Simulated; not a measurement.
## Li started at a second open point in wurtzite ZnO, 97 atoms, charge +1

All numbers come from an electronic-structure code (PAW, plane waves, no spin–orbit coupling) at the single k point (¼, ¼, ¼) without its symmetry partners. The atoms were relaxed with PBEsol in a fixed cell; other functionals are single points on those atoms unless said otherwise. The valence top and gap of the host come from its small cell on a dense mesh, with the band extrema sought between the mesh points, lined up by the mean potential, PBEsol gap 0.70 eV, HSE06 gap 2.53 eV, r²SCAN gap 1.24 eV. The charge correction uses an assumed dielectric constant of 8.3.

Cell: a = 9.690 Å, b = 11.189 Å, c = 10.429 Å, α = 90.00°, β = 90.00°, γ = 90.00°.

Nearest atoms after relaxation, from the placed atom (for vacancies from the middle of the vacant sites): O at 1.91 Å, O at 1.92 Å, O at 1.92 Å, Zn at 2.40 Å, Zn at 2.40 Å, Zn at 2.40 Å, Zn at 2.46 Å, Zn at 2.47 Å.

Chemical potentials μ are those of reference phases of the elements at zero temperature by the same functional (the usual solids, diamond for C, grey Sn, and the molecules H2, N2, O2, F2, Cl2, Br2 and S8).

| functional | E(defect) − E(host) − Σ nμ + q·E_VBM (eV) | monopole (eV) | alignment (eV) | formation energy at E_F = VBM (eV) | moment (μB) | wall time, shared host |
| --- | --- | --- | --- | --- | --- | --- |
| PBEsol | -2.09 | 0.24 | 0.02 | -1.83 | 0 (no spin) | 13 s on NVIDIA GB300 (relaxation) |
| HSE06 | -3.06 | 0.24 | 0.02 | -2.80 | 0 (no spin) | 56 s on NVIDIA GB300 |
| r²SCAN | -2.26 | 0.24 | 0.02 | -2.00 | 0 (no spin) | 7.4 s on NVIDIA GB300 |

HSE06 one-electron levels near the gap (the ten most localised at most), from the host's valence top, not corrected for the charge's images:

| level (eV) | spin | filling | atoms sharing it | element of the atom with most weight |
| --- | --- | --- | --- | --- |
| -0.15 | both | 2.00 | 69.1 | spread |
| -0.07 | both | 2.00 | 69.0 | spread |

r²SCAN one-electron levels near the gap (the ten most localised at most), from the host's valence top, not corrected for the charge's images:

| level (eV) | spin | filling | atoms sharing it | element of the atom with most weight |
| --- | --- | --- | --- | --- |
| -0.30 | both | 2.00 | 78.2 | spread |
| -0.14 | both | 2.00 | 75.7 | spread |
| -0.06 | both | 2.00 | 75.3 | spread |

All elements are taken at their own reference at once; growth conditions shift these energies, within the limits that competing phases set.

One k point and a cell of this size can leave errors of several tenths of an eV in such numbers.
